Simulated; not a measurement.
## Field gradients at the nuclei of ZnSe

```yaml
crystal:
  lattice:
    - [4.04748, 0.00000, 0.00000]
    - [-2.02374, 3.50522, 0.00000]
    - [0.00000, 0.00000, 6.64645]
  atoms:
    - { symbol: Zn, position: [0.33333, 0.66667, 0.00085] }
    - { symbol: Zn, position: [0.66667, 0.33333, 0.50085] }
    - { symbol: Se, position: [0.33333, 0.66667, 0.37515] }
    - { symbol: Se, position: [0.66667, 0.33333, 0.87515] }
```

Atom numbers follow the list: Zn1, Zn2, Se3, Se4.

The conventional cell has a = 4.047 Å, b = 4.047 Å, c = 6.646 Å, α = 90.00°, β = 90.00°, γ = 120.00°. Around Zn (atom 1) lie 4 Se at 2.48 to 2.49 Å. Se (atom 3) has 4 Zn at 2.48 to 2.49 Å as nearest neighbours.

The cell was built from the wurtzite type and relaxed in the same program, and has space group P6_3mc; it needn't be a known or the stable phase.

All numbers are computed: DFT, PBE, all-electron PAW with datasets made for the crystal, scalar-relativistic; DFT, PBE, PAW with the program's default frozen-core files, scalar-relativistic.

For the crystal-made all-electron datasets (AE datasets): a Γ-centred 12×12×6 k mesh, Fermi–Dirac smearing of 0.05 eV, cutoff 220 eV (chosen by the program for this cell), no spin polarisation. PAW takes a cutoff of 420 eV at this cell. The runs share mesh, smearing and spin set-up.

Vzz is the principal value of largest size of the traceless field-gradient tensor, in 10²¹ V/m², and η = (Vxx − Vyy)/Vzz with |Vzz| ≥ |Vyy| ≥ |Vxx|.

```csv
site,site symmetry,"Vzz (η), AE datasets","Vzz (η), PAW"
Zn1,3m.,0.07 (η = 0.00),0.06 (η = 0.00)
Se3,3m.,0.60 (η = 0.00),0.59 (η = 0.00)
```

The Cartesian tensor at Se3 from AE datasets, in 10²¹ V/m²:

```
-0.30  0.00  0.00
 0.00 -0.30  0.00
 0.00  0.00  0.60
```

Time and hardware: of two timed runs behind this (inputs of 4 atoms), the shorter took 72 s of wall time and the longer 80 s, on one thread of Arm Neoverse V1. Launch command: `dft run input.yaml --threads 1 --pin off --max-ram 3072MiB --backend cpu --events-out ev --progress --plain --runs-dir out`. The hosts were shared, so the times are rough. The program was a development build.
